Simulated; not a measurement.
**Relaxation: Ge**

Run with:

```bash
dft run input.yaml --threads 2 --pin off --max-ram 3584MiB --backend cpu --events-out ev --progress --plain --runs-dir out
```

The input file (plane waves):

```yaml
crystal:
  lattice:
    - [4.37303652, -0.04822678, -0.07935637]
    - [-0.04822678, 4.29831815, -0.11644042]
    - [-0.07609953, -0.11166113, 4.11215059]
  atoms:
    - { symbol: Ge, position: [0.009432, 0.54985, 0.473565] }
    - { symbol: Ge, position: [0.513215, 0.034885, 0.497478] }
    - { symbol: Ge, position: [0.989489, 0.972632, 0.978364] }
    - { symbol: Ge, position: [0.486911, 0.542705, 0.021113] }
kpoints:
  mp_grid: { grid: [4, 4, 5], shift: [0.5, 0.0, 0.0] }
magnetization:
  noncollinear: true
  spin_orbit: true
scf:
  occupations: { method: fermi_dirac }
  lower_state_search: "off"
hamiltonian:
  pseudopotentials: { kind: paw_fr }
  xc: pbesol
basis:
  ecutwfc: 420
  fft_grid_basis: typed
relax:
  max_steps: 80
output:
  forces: true
  stress: true
  eigenvalues: true
  bader: true
  populations: true
  elf: true
  write_potential: true
  volumetric_format: npy
  dos:
    e_range: [-12, 8]
    de: 0.05
    projected: { site_lists: { Ge: [Ge] } }
    method: { smearing: { sigma: 0.1, scheme: gaussian } }
checkpoint:
  read: saved_state
```

Origin of the cell: a known structure type with other elements, at an estimated volume, so it need not be a known compound.

The smearing width isn't typed, so it takes its default of 0.1 eV.

The saved state is a converged single point of the same cell.

Steps:

| step | ΔF (meV/atom) | max force component (eV/Å) | SCF iterations | step was |
| --- | --- | --- | --- | --- |
| 1 | 0.0 | 0.408 | 6 | accepted |
| 2 | -17.2 | 0.265 | 5 | accepted |
| 3 | -25.0 | 0.083 | 6 | accepted |
| 4 | -26.7 | 0.060 | 6 | accepted |
| 5 | -27.8 | 0.046 | 6 | accepted |
| 6 | -27.6 | 0.055 | 6 | rejected |
| 7 | -28.6 | 0.017 | 6 | accepted |
| 8 | -28.9 | 0.042 | 6 | accepted |
| 9 | -29.3 | 0.038 | 5 | accepted |
| 10 | -28.4 | 0.090 | 6 | rejected |
| 11 | -29.7 | 0.012 | 7 | accepted |
| 12 | -29.7 | 0.010 | 4 | accepted |

Step 1, with forces in eV/Å:

```xyz
4
Lattice="4.373 -0.048 -0.079 -0.048 4.298 -0.116 -0.076 -0.112 4.112" Properties=species:S:1:pos:R:3:forces:R:3 pbc="T T T" step=1
Ge   -0.021    2.310    1.883    0.017   -0.332   -0.139
Ge    2.205    0.070    2.001    0.074    0.408    0.068
Ge    4.206    4.024    3.831   -0.007    0.283    0.086
Ge    2.102    2.307   -0.015   -0.084   -0.359   -0.015
```

Step 2, with forces in eV/Å:

```xyz
4
Lattice="4.373 -0.048 -0.079 -0.048 4.298 -0.116 -0.076 -0.112 4.112" Properties=species:S:1:pos:R:3:forces:R:3 pbc="T T T" step=2
Ge   -0.018    2.253    1.865   -0.002   -0.100   -0.036
Ge    2.225    0.153    2.004    0.075    0.265    0.012
Ge    4.203    4.058    3.835    0.008    0.014   -0.007
Ge    2.081    2.246   -0.003   -0.081   -0.179    0.031
```

Step 3, with forces in eV/Å:

```xyz
4
Lattice="4.373 -0.048 -0.079 -0.048 4.298 -0.116 -0.076 -0.112 4.112" Properties=species:S:1:pos:R:3:forces:R:3 pbc="T T T" step=3
Ge   -0.026    2.201    1.877   -0.059    0.058   -0.083
Ge    2.280    0.344    1.982    0.008   -0.042    0.017
Ge    4.223    3.933    3.872   -0.031    0.018   -0.010
Ge    2.015    2.233   -0.031    0.082   -0.034    0.077
```

Step 4, with forces in eV/Å:

```xyz
4
Lattice="4.373 -0.048 -0.079 -0.048 4.298 -0.116 -0.076 -0.112 4.112" Properties=species:S:1:pos:R:3:forces:R:3 pbc="T T T" step=4
Ge   -0.048    2.229    1.837   -0.013    0.028    0.008
Ge    2.279    0.308    2.008   -0.025    0.005    0.035
Ge    4.217    3.969    3.839    0.050   -0.060   -0.026
Ge    2.043    2.204    0.016   -0.012    0.027   -0.017
```

Step 5, with forces in eV/Å:

```xyz
4
Lattice="4.373 -0.048 -0.079 -0.048 4.298 -0.116 -0.076 -0.112 4.112" Properties=species:S:1:pos:R:3:forces:R:3 pbc="T T T" step=5
Ge   -0.070    2.239    1.817   -0.011    0.002   -0.007
Ge    2.262    0.325    2.049   -0.033   -0.011    0.013
Ge    4.251    3.950    3.809    0.046   -0.027    0.001
Ge    2.047    2.197    0.025   -0.002    0.036   -0.007
```

Step 7, with forces in eV/Å:

```xyz
4
Lattice="4.373 -0.048 -0.079 -0.048 4.298 -0.116 -0.076 -0.112 4.112" Properties=species:S:1:pos:R:3:forces:R:3 pbc="T T T" step=7
Ge   -0.084    2.228    1.798    0.004   -0.013   -0.013
Ge    2.219    0.333    2.088   -0.013    0.005    0.005
Ge    4.290    3.938    3.778    0.002   -0.009    0.002
Ge    2.067    2.211    0.035    0.007    0.017    0.006
```

Step 8, with forces in eV/Å:

```xyz
4
Lattice="4.373 -0.048 -0.079 -0.048 4.298 -0.116 -0.076 -0.112 4.112" Properties=species:S:1:pos:R:3:forces:R:3 pbc="T T T" step=8
Ge   -0.083    2.201    1.772    0.034   -0.026    0.020
Ge    2.175    0.357    2.127    0.001   -0.008   -0.002
Ge    4.304    3.913    3.748   -0.042    0.023   -0.006
Ge    2.096    2.240    0.053    0.007    0.012   -0.012
```

Step 9, with forces in eV/Å:

```xyz
4
Lattice="4.373 -0.048 -0.079 -0.048 4.298 -0.116 -0.076 -0.112 4.112" Properties=species:S:1:pos:R:3:forces:R:3 pbc="T T T" step=9
Ge   -0.067    2.180    1.771    0.026   -0.027    0.009
Ge    2.157    0.361    2.135    0.005    0.011   -0.003
Ge    4.287    3.906    3.740   -0.038    0.026   -0.004
Ge    2.114    2.264    0.054    0.007   -0.010   -0.003
```

Step 12, with forces in eV/Å:

```xyz
4
Lattice="4.373 -0.048 -0.079 -0.048 4.298 -0.116 -0.076 -0.112 4.112" Properties=species:S:1:pos:R:3:forces:R:3 pbc="T T T" step=12
Ge   -0.034    2.163    1.776   -0.009    0.001    0.001
Ge    2.145    0.368    2.128    0.003   -0.001    0.002
Ge    4.249    3.907    3.739   -0.004    0.001   -0.002
Ge    2.131    2.273    0.057    0.010   -0.001   -0.001
```

- Free energy lowered by: 29.7 meV/atom
- Final pressure: -1.27 GPa
- Relaxation steps listed: 12

Caveats: the SCF threshold is looser than advised for a stress; the k mesh is coarse if the cell is a metal.

Time: 310 s of wall time on 2 CPU thread(s) of a shared host, from a saved density.
